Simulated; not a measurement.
B₄SbN₃ as one 8-atom ordering (Amm2) on the zincblende lattice (no longer in that coordination): a single-point calculation in a plane-wave code (r2SCAN). The cell was relaxed beforehand with r2SCAN.

input.yaml:
```yaml
crystal:
  lattice:
    - [2.638887359, 0.0, 0.0]
    - [0.0, 3.7895784354, 4.402556866]
    - [0.0, -3.7895784354, 4.402556866]
  atoms:
    - { symbol: "N", position: [0.0, -0.0775567874, -0.0775567874] }
    - { symbol: "N", position: [0.5, 0.0516481304, 0.3959506474] }
    - { symbol: "N", position: [0.5, 0.3959506474, 0.0516481304] }
    - { symbol: Sb, position: [0.0, 0.5438941634, 0.5438941634] }
    - { symbol: B, position: [0.5, 0.9138818903, 0.9138818903] }
    - { symbol: B, position: [0.0, 0.9414837059, 0.4208609334] }
    - { symbol: B, position: [0.0, 0.4208609334, 0.9414837059] }
    - { symbol: B, position: [0.5, 0.3098373167, 0.3098373167] }
kpoints:
  mp_grid: { grid: [10, 4, 4] }
  band_path:
    path:
      - [0.0, 0.0, 0.0]
      - [0.0, 0.5, 0.5]
      - [0.0, 0.5647697722, 0.4352302278]
      - [0.0, 0.4352302278, -0.4352302278]
      - [0.5, 0.0, 0.0]
      - [0.5, 0.4352302278, -0.4352302278]
      - [0.5, 0.5647697722, 0.4352302278]
      - [0.5, 0.5, 0.5]
      - [0.0, 0.5, 0.0]
      - [0.0, 0.3481841823, -0.3481841823]
      - [0.45, 0.5, 0.5]
    npoints: 1
hamiltonian:
  xc: r2scan
scf:
  occupations: { method: fermi_dirac, width: 0.02 }
  n_extra_bands: 6
output:
  forces: true
  stress: true
  eigenvalues: true
  write_density: true
  write_potential: true
  elf: true
  volumetric_format: npy
```

Command: `dft run input.yaml --threads 4 --pin off --max-ram 6451MiB --backend cpu --events-out ev --progress --plain --runs-dir out`.

Q: It took 9.7 s on 4 threads of Arm Neoverse V1, on a shared host. What peak of host memory did it reach?

A: About 0.55 GiB.

Abridged output:
```
scf.n_extra_bands = 6 over 21 filled bands (N_el = 42.0): the run solves 27 bands
Pseudopotential: N, paw, valence charge 5, recommended cutoff 500 eV (meta_gga)
Pseudopotential: Sb, paw, valence charge 15, recommended cutoff 500 eV (meta_gga)
Pseudopotential: B, paw, valence charge 3, recommended cutoff 500 eV (meta_gga)
Functional definition: r2SCAN
Crystal: 8 atoms, lattice volume = 88.054 Å³
Basis set: ecut = 500 eV, 2241 PW (Γ)
Symmetry: 4 space group operations
Space group: Amm2 (ITA 38)
k-points: 42 of 160 (time reversal used)
SCF iter   1: HF=-8280.813096 eV  Δρ=1.13e-2  dr2=1.08e-1
SCF iter   2: HF=-8280.983402 eV  Δρ=6.95e-3  dr2=3.70e-2
SCF iter   3: HF=-8280.980779 eV  Δρ=1.31e-3  dr2=2.68e-3
SCF iter   4: HF=-8280.980678 eV  Δρ=6.54e-4  dr2=6.32e-4
SCF iter   5: HF=-8280.980697 eV  Δρ=2.61e-4  dr2=1.42e-4
SCF iter   6: HF=-8280.980688 eV  Δρ=8.91e-5  dr2=1.25e-5
SCF iter   7: HF=-8280.980688 eV  Δρ=3.44e-5  dr2=1.89e-6
SCF iter   8: HF=-8280.980688 eV  Δρ=1.05e-5  dr2=1.35e-7
SCF iter   9: HF=-8280.980688 eV  Δρ=2.88e-6  dr2=9.19e-9
SCF 1 converged in 9 iterations: F = -8280.980688 eV  dr2 = 9.19e-9
Free energy (F): -8280.980688 eV
Internal energy: -8280.979616 eV  (E = F + TS)
E sigma→0 (E₀):  -8280.980152 eV
Entropy (-TS):   -0.001073 eV (-0.134 meV/atom)
Fermi energy:    10.064121 eV
--- Per-component energies (eV) ---
  E_band       = -217.004096
  E_kinetic    = 794.486482
  E_local      = -2639.371768
  E_nonlocal   = 549.121134
  E_hartree    = 1074.763863
  E_xc         = -427.291236
  E_vxc        = -516.193547
  E_paw        = -5313.743195
  E_vpaw       = -584.742409
  E_vtau       = 30.167945
  E_ewald      = -2319.288521
  E_core_change = 0.343575
  E_smearing   = -0.001073
--- Forces (eV/Å), atoms counted from 1 ---
  atom   1  N       0.00000      0.00000    -0.02358
  atom   2  N       0.00000      0.03394      0.09957
  atom   3  N       0.00000    -0.03394      0.09957
  atom   4  Sb      0.00000      0.00000    -0.19624
  atom   5  B       0.00000      0.00000      0.00851
  atom   6  B       0.00000    -0.00934    -0.08686
  atom   7  B       0.00000      0.00934    -0.08686
  atom   8  B       0.00000      0.00000      0.18584
--- Stress (GPa, compression-positive) ---
        1.028358       0.000000       0.000000
        0.000000       0.391774       0.000000
        0.000000       0.000000      -0.944526
  P = ⅓ Tr σ = 0.1585 GPa (1.585 kbar)
```

bands.tsv, columns around the gap (it counts bands from 0):
```tsv
# k_distance	band_16	band_17	band_18	band_19	band_20	band_21	band_22	band_23	band_24
# fermi_ev = 10.064121
# [0, 0, 0] at k_distance = 0.000000
# [0, 0.5, 0.5] at k_distance = 0.713584
# [0, 0.5647697722, 0.4352302278] at k_distance = 0.820973
# [0, 0.4352302278, -0.4352302278] at k_distance = 1.762504
# [0.5, 0, 0] at k_distance = 3.154632
# [0.5, 0.4352302278, -0.4352302278] at k_distance = 3.876251
# [0.5, 0.5647697722, 0.4352302278] at k_distance = 4.817782
# [0.5, 0.5, 0.5] at k_distance = 4.925171
# [0, 0.5, 0] at k_distance = 6.235286
# [0, 0.3481841823, -0.3481841823] at k_distance = 6.627462
# [0.45, 0.5, 0.5] at k_distance = 8.038303
# levels_relative_to = fermi_ev
0.000	-6.913	-5.411	-4.499	-4.394	0.422	2.034	2.124	3.263	4.199
0.714	-7.650	-6.474	-5.857	-5.476	0.625	2.271	2.510	3.738	4.601
0.821	-7.516	-6.546	-6.013	-5.164	0.710	1.868	2.689	3.760	4.633
1.763	-7.516	-6.546	-6.013	-5.164	0.710	1.868	2.689	3.760	4.633
3.155	-5.207	-5.048	-4.464	-4.322	-4.236	-0.567	0.805	0.891	1.047
3.876	-4.960	-4.378	-3.941	-3.821	-3.232	-0.745	-0.615	0.203	0.598
4.818	-4.960	-4.378	-3.941	-3.821	-3.232	-0.745	-0.615	0.203	0.598
4.925	-4.947	-4.351	-3.938	-3.668	-3.320	-0.766	-0.661	0.220	0.569
6.235	-7.279	-6.609	-5.563	-4.366	0.923	1.759	1.947	3.992	4.089
6.627	-7.208	-6.704	-5.984	-4.606	0.969	1.263	2.593	3.848	4.612
8.038	-5.049	-4.529	-4.030	-3.773	-3.350	-0.744	-0.391	0.395	0.676
```
In order the rows are Γ, Y, C₀, Σ₀, Z, A₀, E₀, T, S, Σ₀–Γ (0.20), T–Y (0.10).

Planar averages along the third cell vector, from rho_z.tsv and v_z.tsv (valence density with its augmentation; electrostatic potential energy of an electron, of which only differences have a meaning):
```tsv
z (Å)	ρ (e/Å³)	v_es (eV)
0.00	0.636	-0.50
0.39	0.458	4.94
0.77	0.252	8.92
1.16	0.167	9.55
1.55	0.237	5.36
1.94	0.484	-0.55
2.32	0.680	-4.68
2.71	0.784	-2.81
2.97	1.024	0.50
3.36	0.879	3.14
3.74	0.298	5.54
4.13	0.155	8.76
4.52	0.187	9.29
4.91	0.380	3.64
5.29	0.602	-3.82
5.68	0.660	-2.48
```

r2SCAN gives no gap: the lowest nominally empty band dips 1.74 eV below the top of the last filled one (its bottom at T, the top at Σ₀–Γ (0.20 of the way from Σ₀)), so the cell is a metal or semimetal at this level. Edges are sought over the mesh and the listed points. The mean stress is +0.16 GPa (compression positive): the cell, relaxed in a separate run on its own k mesh, isn't quite at this run's minimum. The largest force is 0.20 eV/Å.

The calculation is spin-unpolarised, and the structure need not be a phase that has been made.

Spin-orbit coupling is left out, which matters wherever the heavy atoms make up the band edges.
